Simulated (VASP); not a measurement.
## A VASP 6.6.1 single-point calculation on RbCl

INCAR

```
ISMEAR = 0
IBRION = -1
PREC = Accurate
ISIF = 2
NELM = 92
NBANDS = 15
LREAL = .FALSE.
LWAVE = .FALSE.
METAGGA = R2SCAN
LASPH = .FALSE.
LCHARG = .FALSE.
ALGO = Normal
ENCUT = 520
SIGMA = 0.01
NSW = 0
EDIFF = 1E-7
```

KPOINTS

```
KPOINTS created by Atomic Simulation Environment
0
Gamma
6 6 6
0 0 0
```

POSCAR

```
Rb Cl
 1.0000000000000000
    -0.0000000000000000    3.3058128185602906    3.3058128185602906
     3.3058128185602906   -0.0000000000000000    3.3058128185602906
     3.3058128185602906    3.3058128185602906   -0.0000000000000000
 Rb  Cl
   1   1
Cartesian
  0.0000000000000000  0.0000000000000000 -0.0000000000000000
  3.3058128185602906  3.3058128185602906  3.3058128185602906
```

The recommended PBE PAW datasets give the neutral cell 16 valence electrons.

Command

```
mpirun -np 1 vasp_std
```

OSZICAR

```
N       E                     dE             d eps       ncg     rms          rms(c)
DAV:   1     0.590642714619E+02    0.59064E+02   -0.70345E+03   480   0.950E+02
DAV:   2    -0.234249101663E+02   -0.82489E+02   -0.75246E+02   719   0.171E+02
DAV:   3    -0.292310628219E+02   -0.58062E+01   -0.57667E+01   634   0.457E+01
DAV:   4    -0.293891144493E+02   -0.15805E+00   -0.15800E+00   724   0.755E+00
DAV:   5    -0.293906004778E+02   -0.14860E-02   -0.14860E-02   635   0.736E-01    0.274E+00
DAV:   6    -0.244095100787E+02    0.49811E+01   -0.11620E+00   762   0.705E+00    0.265E+00
DAV:   7    -0.243653473992E+02    0.44163E-01   -0.24998E-01   620   0.284E+00    0.146E+00
DAV:   8    -0.243780584964E+02   -0.12711E-01   -0.17249E-02   543   0.938E-01    0.574E-01
DAV:   9    -0.243844717898E+02   -0.64133E-02   -0.91724E-03   529   0.702E-01    0.164E-01
DAV:  10    -0.243852162032E+02   -0.74441E-03   -0.98334E-04   613   0.207E-01    0.502E-02
DAV:  11    -0.243853437240E+02   -0.12752E-03   -0.17569E-04   522   0.108E-01    0.158E-02
DAV:  12    -0.243853462575E+02   -0.25335E-05   -0.82070E-06   669   0.218E-02    0.841E-03
DAV:  13    -0.243853467571E+02   -0.49962E-06   -0.17950E-06   529   0.109E-02    0.872E-04
DAV:  14    -0.243853466894E+02    0.67737E-07   -0.11520E-07   615   0.263E-03
   1 F= -.24385347E+02 E0= -.24385347E+02  d E =-.980799E-13
```

From OUTCAR

```
k-points           NKPTS =     16   k-points in BZ     NKDIM =     16   number of bands    NBANDS=     15

   NELECT =      16.0000    total number of electrons

   dimension x,y,z NGX =    36 NGY =   36 NGZ =   36
   dimension x,y,z NGXF=    72 NGYF=   72 NGZF=   72

  energy-cutoff  :      520.00
  volume of cell :       72.25
      direct lattice vectors                 reciprocal lattice vectors
     0.000000000  3.305812819  3.305812819    -0.151248733  0.151248733  0.151248733
     3.305812819  0.000000000  3.305812819     0.151248733 -0.151248733  0.151248733
     3.305812819  3.305812819  0.000000000     0.151248733  0.151248733 -0.151248733

 k-points in reciprocal lattice and weights: KPOINTS created by Atomic Simulation Env
   0.00000000  0.00000000  0.00000000       0.005
   0.16666667  0.00000000  0.00000000       0.037
   0.33333333  0.00000000  0.00000000       0.037
   0.50000000  0.00000000  0.00000000       0.019
   0.16666667  0.16666667  0.00000000       0.028
   0.33333333  0.16666667  0.00000000       0.111
   0.50000000  0.16666667  0.00000000       0.111
  -0.33333333  0.16666667  0.00000000       0.111
   ...

 E-fermi :  -2.3021

 k-point     1 :       0.0000    0.0000    0.0000
  band No.  band energies     occupation
      1     -27.0185      2.00000
      2     -14.8817      2.00000
      3     -10.5214      2.00000
      4     -10.5214      2.00000
      5     -10.5214      2.00000
      6      -2.3473      2.00000
      7      -2.3473      2.00000
      8      -2.3473      2.00000
      9       3.2091      0.00000
     10       6.2587      0.00000
     11       6.2587      0.00000
     12       6.2587      0.00000
     13       7.4216      0.00000
     14       7.4216      0.00000
     15      10.0070      0.00000

 k-point     2 :       0.1667    0.0000    0.0000
  band No.  band energies     occupation
      1     -27.0147      2.00000
      2     -14.8956      2.00000
      3     -10.5240      2.00000
      4     -10.5240      2.00000
      5     -10.5151      2.00000
      6      -2.5883      2.00000
      7      -2.4317      2.00000
      8      -2.4317      2.00000
      9       3.8170      0.00000
     10       6.0235      0.00000
     11       6.6123      0.00000
     12       6.6123      0.00000
     13       7.8305      0.00000
     14       7.8305      0.00000
     15      11.1466      0.00000

 k-point     3 :       0.3333    0.0000    0.0000
  band No.  band energies     occupation
      1     -27.0070      2.00000
      2     -14.9233      2.00000
      3     -10.5292      2.00000
      4     -10.5292      2.00000
      5     -10.5031      2.00000
      6      -2.9955      2.00000
      7      -2.5920      2.00000
      8      -2.5920      2.00000
      9       5.1183      0.00000
     10       5.9603      0.00000
     11       7.5920      0.00000
     12       7.5920      0.00000
     13       8.8623      0.00000
     14       8.8623      0.00000
     15      11.2821      0.00000

 ...

  Total        0.0094783      0.0094783      0.0094783      0.0000000      0.0000000     -0.0000000
  in kB        0.2101716      0.2101716      0.2101716      0.0000000      0.0000000     -0.0000000
  external PRESSURE =       0.2101716 kB  Pullay stress =       0.0000000 kB

 POSITION                                       TOTAL-FORCE (eV/Angst)
 -----------------------------------------------------------------------------------
      0.00000      0.00000      0.00000         0.000000     -0.000000     -0.000000
      3.30581      3.30581      3.30581         0.000000      0.000000      0.000000
 -----------------------------------------------------------------------------------
    total drift:                                0.000000      0.000000      0.000000

  FREE ENERGIE OF THE ION-ELECTRON SYSTEM (eV)
  ---------------------------------------------------
  free  energy   TOTEN  =       -24.3853466894 eV

  energy  without entropy=      -24.3853466894  energy(sigma->0) =      -24.38534669
```

It converged. Results: gap between bands v and c on the k mesh 5.56 eV; least direct gap on the k mesh 5.56 eV; pressure 0.0 GPa. Band v is the last that the valence electrons fill when counted band by band, and c is the next.

On sound settings r²SCAN gives a gap of 5.56 eV on its mesh and a pressure of 0.0 GPa for the intended cell.

The run took about 47 s on one core of a shared host (Intel Xeon Platinum 8488C) and held 0.2 GiB at most.
